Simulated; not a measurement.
A relaxed cell of Sc2GaAs3 is given with its symmetry left out. The cell was found from a proposed guess, not taken from experiment.

The calculation used DFT PBE, scalar-relativistic, plane waves, PAW. Cutoff 420 eV, Γ-centred mesh, Gaussian smearing, no spin polarisation.

```
Sc Ga As
1.0
     3.83885    0.00000    0.00000
    -1.91943    3.32454    0.00000
     0.00000    0.00000    9.61261
Sc Ga As
2 1 3
Direct
  0.66667 0.33333 0.66549
  0.33333 0.66667 0.33451
  0.00000 0.00000 0.00000
  0.00000 0.00000 0.50000
  0.66667 0.33333 0.16012
  0.33333 0.66667 0.83988
```

The zero of energy is the elements' standard structures at the same level; no fitted shifts are applied.

(1) What space group does it have?

(2) What is its formation energy per atom?

(3) Is it a metal?

Answers

(1) P-3m1 (No. 164), with Sc and Ga ordered on rock salt sites. Conventional cell: a = 3.839 Å, c = 9.613 Å. Around Sc lie 6 As at 2.73–2.78 Å; around Ga lie 6 As at 2.70 Å; As on a site of symmetry -3m is surrounded by 6 Sc at 2.73 Å; As on a site of symmetry 3m is surrounded by 3 Ga at 2.70 Å and 3 Sc at 2.78 Å.

(2) −0.80 eV/atom.

(3) Yes, bands cross the Fermi level on the 12×12×4 mesh.

The last run used a 12×12×4 mesh (in the run's order of axes) for its 6-atom cell and Gaussian smearing of 0.10 eV. The reference form of As is held partly by dispersion forces, which this level lacks. A structure relaxed within its symmetry needn't be a true minimum. Another cell of the same search, in I4/mmm, lies 43 meV/atom lower, so this cell isn't the stable form at this level.

Wall time of the runs with 6 atoms in the input, where recorded: PBE single point, 23 s; PBE cell relaxation (3 runs), 17 s to 6.7 min each. They ran on one thread of Intel Xeon Platinum 8375C (Ice Lake). Launch command: `dft run input.yaml --threads 1 --pin off --max-ram 2560MiB --backend cpu --events-out ev --progress --plain --runs-dir out`. The times give a sense of scale, and aren't a controlled comparison. The hosts were shared, and the program was a development build.
